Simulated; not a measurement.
## Ca3PN, relaxation

The command:

```bash
dft run input.yaml --threads 2 --pin off --max-ram 3584MiB --backend cpu --events-out ev --progress --plain --runs-dir out
```

The input file (plane waves):

```yaml
crystal:
  lattice:
    - [4.711744, 0.0, 0.0]
    - [0.0, 4.711744, 0.0]
    - [0.0, 0.0, 4.711744]
  atoms:
    - { symbol: P, position: [0.5, 0.5, 0.5] }
    - { symbol: "N", position: [0.0, 0.0, 0.0] }
    - { symbol: Ca, position: [0.0, 0.5, 0.5] }
    - { symbol: Ca, position: [0.5, 0.0, 0.5] }
    - { symbol: Ca, position: [0.5, 0.5, 0.0] }
  symmetry: { tolerance: 0.0003 }
kpoints:
  mp_grid: { grid: [7, 7, 7], shift: [0, 0, 0] }
magnetization:
  spin_polarized: false
scf:
  occupations: { method: fermi_dirac }
  lower_state_search: "off"
hamiltonian:
  pseudopotentials: { kind: paw }
  xc: r2scan
basis:
  ecutwfc: 500
  fft_grid_basis: typed
relax:
  max_steps: 60
  cell: { p_target: 0.0 }
  f_tol: 0.03
output:
  forces: true
  stress: true
  eigenvalues: true
  bader: true
  populations: true
  elf: true
  write_potential: true
  volumetric_format: npy
  dos:
    e_range: [-12, 8]
    de: 0.05
    projected: { site_lists: { Ca: [Ca], "N": ["N"], P: [P] } }
checkpoint:
  read: saved_state
```

Origin of the cell: a known structure type with other elements, at an estimated volume, so it need not be a known compound.

The smearing width isn't typed, so it takes its default of 0.1 eV.

The saved state is a converged single point of the same cell.

Steps («new basis» is an SCF on plane waves selected anew at the same cell):

```csv
step,ΔF (meV/atom),max force component (eV/Å),P (GPa),volume (Å³),SCF iterations,step was
1,0.0,0.000,23.61,104.60,7,accepted
2,-327.6,0.000,10.35,120.66,8,accepted
3,-451.7,0.000,2.55,137.02,9,accepted
4,-463.3,0.000,0.49,143.38,8,accepted
5,-463.8,0.000,-0.01,145.13,6,accepted
6,-466.8,0.000,0.10,145.13,8,new basis
7,-466.8,0.000,0.00,145.49,6,accepted
8,-466.8,0.000,0.00,145.49,7,new basis
```

Step 1, with forces in eV/Å:

```xyz
5
Lattice="4.712 0.000 0.000 0.000 4.712 0.000 0.000 0.000 4.712" Properties=species:S:1:pos:R:3:forces:R:3 pbc="T T T" step=1
P     2.356    2.356    2.356    0.000    0.000    0.000
N     0.000    0.000    0.000    0.000    0.000    0.000
Ca    0.000    2.356    2.356    0.000    0.000    0.000
Ca    2.356    0.000    2.356    0.000    0.000    0.000
Ca    2.356    2.356    0.000    0.000    0.000    0.000
```

Step 2, with forces in eV/Å:

```xyz
5
Lattice="4.941 0.000 0.000 0.000 4.941 0.000 0.000 0.000 4.941" Properties=species:S:1:pos:R:3:forces:R:3 pbc="T T T" step=2
P     2.471    2.471    2.471    0.000    0.000    0.000
N     0.000    0.000    0.000    0.000    0.000    0.000
Ca    0.000    2.471    2.471    0.000    0.000    0.000
Ca    2.471    0.000    2.471    0.000    0.000    0.000
Ca    2.471    2.471    0.000    0.000    0.000    0.000
```

Step 3, with forces in eV/Å:

```xyz
5
Lattice="5.155 0.000 0.000 0.000 5.155 0.000 0.000 0.000 5.155" Properties=species:S:1:pos:R:3:forces:R:3 pbc="T T T" step=3
P     2.578    2.578    2.578    0.000    0.000    0.000
N     0.000    0.000    0.000    0.000    0.000    0.000
Ca    0.000    2.578    2.578    0.000    0.000    0.000
Ca    2.578    0.000    2.578    0.000    0.000    0.000
Ca    2.578    2.578    0.000    0.000    0.000    0.000
```

Step 4, with forces in eV/Å:

```xyz
5
Lattice="5.234 0.000 0.000 0.000 5.234 0.000 0.000 0.000 5.234" Properties=species:S:1:pos:R:3:forces:R:3 pbc="T T T" step=4
P     2.617    2.617    2.617    0.000    0.000    0.000
N     0.000    0.000    0.000    0.000    0.000    0.000
Ca    0.000    2.617    2.617    0.000    0.000    0.000
Ca    2.617    0.000    2.617    0.000    0.000    0.000
Ca    2.617    2.617    0.000    0.000    0.000    0.000
```

Step 6, with forces in eV/Å:

```xyz
5
Lattice="5.255 0.000 0.000 0.000 5.255 0.000 0.000 0.000 5.255" Properties=species:S:1:pos:R:3:forces:R:3 pbc="T T T" step=6
P     2.628    2.628    2.628    0.000    0.000    0.000
N     0.000    0.000    0.000    0.000    0.000    0.000
Ca    0.000    2.628    2.628    0.000    0.000    0.000
Ca    2.628    0.000    2.628    0.000    0.000    0.000
Ca    2.628    2.628    0.000    0.000    0.000    0.000
```

Step 8, with forces in eV/Å:

```xyz
5
Lattice="5.260 0.000 0.000 0.000 5.260 0.000 0.000 0.000 5.260" Properties=species:S:1:pos:R:3:forces:R:3 pbc="T T T" step=8
P     2.630    2.630    2.630    0.000    0.000    0.000
N     0.000    0.000    0.000    0.000    0.000    0.000
Ca    0.000    2.630    2.630    0.000    0.000    0.000
Ca    2.630    0.000    2.630    0.000    0.000    0.000
Ca    2.630    2.630    0.000    0.000    0.000    0.000
```

```
Free energy lowered by                                                                 : 466.8 meV/atom
Volume change                                                                          : 39.09 %
Final pressure                                                                         : 0.00 GPa
Relaxation steps listed                                                                : 8
Formation energy (elements under the same functional, gases as molecules, uncorrected) : 0.081 eV/atom
```

Caveats: no spin, though holes on the anions or broken bonds may carry moments; the relaxation held the start's symmetry, so the end may be a saddle point.

It ran for 52 s on 2 threads of Arm Neoverse V2, on a shared host, peak memory 0.71 GiB, from a saved density.
